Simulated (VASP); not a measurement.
# HO: convergence, hyperfine tensors

HO, molecule in box, 2 atoms in the cell. PBE, hyperfine tensors; PAW potentials O, H (PBE set). VASP 6.6.1.

Wanted: isotropic part with core within 1 MHz; largest dipolar value within 1 MHz.

POSCAR:
```
HO
1.0
    9.0000000000      0.0000000000      0.0000000000
    0.0000000000      8.0000000000      0.0000000000
    0.0000000000      0.0000000000      8.0000000000
O H
1 1
Direct
    0.5564079800      0.4937245145      0.5010114048
    0.4468650200      0.4987544855      0.4994945952
```

The series start from ENCUT (eV): 600; EDIFF (eV): 1e-7; PREC: Accurate. Each series keeps the choices made before it, and each single choice may use up half of a tolerance.

## ENCUT (eV)

| ENCUT (eV) | Isotropic part with core, largest deviation (MHz) | Largest dipolar value, largest deviation (MHz) | SCF iterations |
|---|---|---|---|
| 400 | 2.1 | 4.2 | 30 |
| 500 | 0.8 | 0.5 | 46 |
| 600 | 0.2 | 0.1 | 62 |
| 700 | 0.3 | 0.2 | 39 |
| 800 | 0.2 | 0.2 | 50 |
| 1000 (reference) | 0.0 | 0.0 | 62 |

Chosen: 600, the loosest value from which every tighter one stays within half of the tolerance.

## EDIFF (eV)

| EDIFF (eV) | Isotropic part with core, largest deviation (MHz) | Largest dipolar value, largest deviation (MHz) | SCF iterations | Time (s) |
|---|---|---|---|---|
| 0.0001 | 0.9 | 0.1 | 20 | 16 |
| 1e-5 | 0.1 | 0.0 | 30 | 24 |
| 1e-6 | 0.0 | 0.0 | 42 | 38 |
| 1e-7 | 0.0 | 0.0 | 62 | 45 |
| 1e-8 (reference) | 0.0 | 0.0 | 63 | 59 |

Chosen: 1e-5.

## PREC

| PREC | Isotropic part with core, largest deviation (MHz) | Largest dipolar value, largest deviation (MHz) | SCF iterations | Time (s) |
|---|---|---|---|---|
| Accurate | 0.0 | 0.0 | 30 | 24 |
| Normal | 0.8 | 0.3 | 30 | 15 |

Chosen: Accurate; no other choice that stays within half of the tolerance saves 30 % of the time.

## All choices together

| Input | Isotropic part with core, largest deviation (MHz) | Largest dipolar value, largest deviation (MHz) | Time (s) |
|---|---|---|---|
| defaults (naive) | 20.0 | 441.1 | 9.9 |
| chosen settings | 0.1 | 0.1 | 24 |
| reference settings throughout | 0.0 | 0.0 | 118 |

The tolerance is met.

Values of the reference run: Isotropic part with core: -26.34, -62.6 MHz; Largest dipolar value: -295.5, 83.53 MHz.

## The input

INCAR:
```
ALGO = Normal
EDIFF = 1E-5
ENCUT = 600
GGA = PE
ISMEAR = 0
ISPIN = 2
LASPH = T
LCHARG = F
LHYPERFINE = T
LORBIT = 11
LREAL = F
LWAVE = F
MAGMOM = 0.5 0.5
NELM = 120
NGYROMAG = -5.7742 42.5775
NUPDOWN = 1
PREC = Accurate
SIGMA = 0.01
```

KPOINTS:
```
k-points
0
Gamma
  1 1 1
```

Commands:
```
cat potpaw_PBE.64/O/POTCAR potpaw_PBE.64/H/POTCAR > POTCAR
mpirun -np 4 vasp_gam > vasp.out
```

The chosen input took VASP 6.6.1 24 s on 4 cores (Intel Xeon 6975P-C (Granite Rapids)), a shared host.

## An input that fails: cutoff far too low

The electronic loop stops at its limit of 120 steps.

Changes against the starting input:
```
- ENCUT = 600
+ ENCUT = 120
```
